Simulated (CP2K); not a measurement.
TiTe:

```
CELL_PARAMETERS angstrom
3.63109 0.00000 0.00000
0.00000 3.63109 0.00000
0.00000 0.00000 3.63109
ATOMIC_POSITIONS crystal
Ti 0.00000 0.00000 0.00000
Te 0.50000 0.50000 0.50000
```

The cell comes from a database or a generator and needn't be the stable form of this composition.

Base run:

```yaml
Program: CP2K 2026.2
Functional: PBE
Potentials_or_basis: POTENTIAL_UZH Ti GTH-PBE-q12, Te GTH-PBE-q6; DZVP-MOLOPT-PBE-GTH basis
Density_cutoff: 6123 eV
k_mesh: 7 × 7 × 7
Occupations: fermi-dirac, width 0.05 eV
Spin: no spin polarisation
```

Its results: band gap on the k mesh none (metal or under the smearing width); pressure -11.3 GPa.

The run is repeated on the same cell with these changes: potentials or basis from POTENTIAL_UZH Ti GTH-PBE-q12, Te GTH-PBE-q6; DZVP-MOLOPT-PBE-GTH basis to POTENTIAL_UZH Ti GTH-PBE-q12, Te GTH-PBE-q6; TZVP-MOLOPT-PBE-GTH basis; basis sets from Ti DZVP-MOLOPT-PBE-GTH-q12, Te DZVP-MOLOPT-PBE-GTH-q6 to Ti TZVP-MOLOPT-PBE-GTH-q12, Te TZVP-MOLOPT-PBE-GTH-q6. What comes out?

Band gap on the k mesh none (metal or under the smearing width); pressure -10.0 GPa.

Caveats: the basis of atomic orbitals isn't converged, which shifts pressures, moduli and gaps.

Run times: of two timed runs behind this (PBE single point; inputs of 2 atoms), the shorter took 12 s of wall time and the longer 14 s, on one thread of Arm Neoverse V2. Launch command: `OMP_NUM_THREADS=1 cp2k.psmp -i tite_scf.inp -o tite_scf.out`. The hosts were shared with other jobs.
